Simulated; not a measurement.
Theory: DFT PBE, scalar-relativistic, plane waves, PAW. All cells share a 420 eV cutoff and Γ-centred k meshes spaced at most about 0.3 Å⁻¹ (about 0.25 or finer for metals, 2π included). No spin polarisation.

All energies are static (0 K, no zero-point motion).

Compare these two cells of Al₃Si₂F, each relaxed at this level.

1.

```xyz
12
Lattice="8.7767 -1.9558 0.0000 8.7767 1.9558 0.0000 -0.8274 0.0000 6.5943" Properties=species:S:1:pos:R:3 pbc="T T T"
Al    8.1562   -0.7257    4.9457
Al    8.5699    0.7257    1.6486
Al    5.7939    0.7857    3.5340
Al    6.2076   -0.7857    0.2368
Al   10.9321   -0.7857    3.0603
Al   10.5184    0.7857    6.3574
Si    6.9451   -1.1709    2.5713
Si    6.5314    1.1709    5.8684
Si    9.7809    1.1709    4.0230
Si   10.1946   -1.1709    0.7259
F     3.9747    0.9779    3.2971
F     4.3884   -0.9779    0.0000
```

2.

```xyz
6
Lattice="2.0524 1.1850 7.8823 -2.0524 1.1850 7.8823 0.0000 -2.3700 7.8823" Properties=species:S:1:pos:R:3 pbc="T T T"
Al    0.0000    0.0000    0.0000
Al    0.0000    0.0000    9.9727
Al    0.0000    0.0000   13.6743
Si    0.0000    0.0000   17.0258
Si    0.0000    0.0000    6.6212
F     0.0000    0.0000   11.8235
```

Question: Which would you expect to be lower, and how large is the difference?

Answer: Cell 1 is lower, by 40 meV/atom. Cell 1 has space group C2/c (No. 15), 18.9 Å³/atom and no gap on its mesh; cell 2 has space group R-3m (No. 166), 19.2 Å³/atom and no gap. Counting Al or Si atoms around F (for each partner element, those within 1.25 times its shortest distance or 1.15 times the sum of covalent radii, where it is the nearest in units of that sum or under 1.3), cell 1 and cell 2 both have F 2. Origin: cell 1, invented, then shaken at random and relaxed again; cell 2, invented.

The zero gap of R-3m may come from the functional, which often closes small gaps. Cells relaxed within their symmetry can be saddle points.
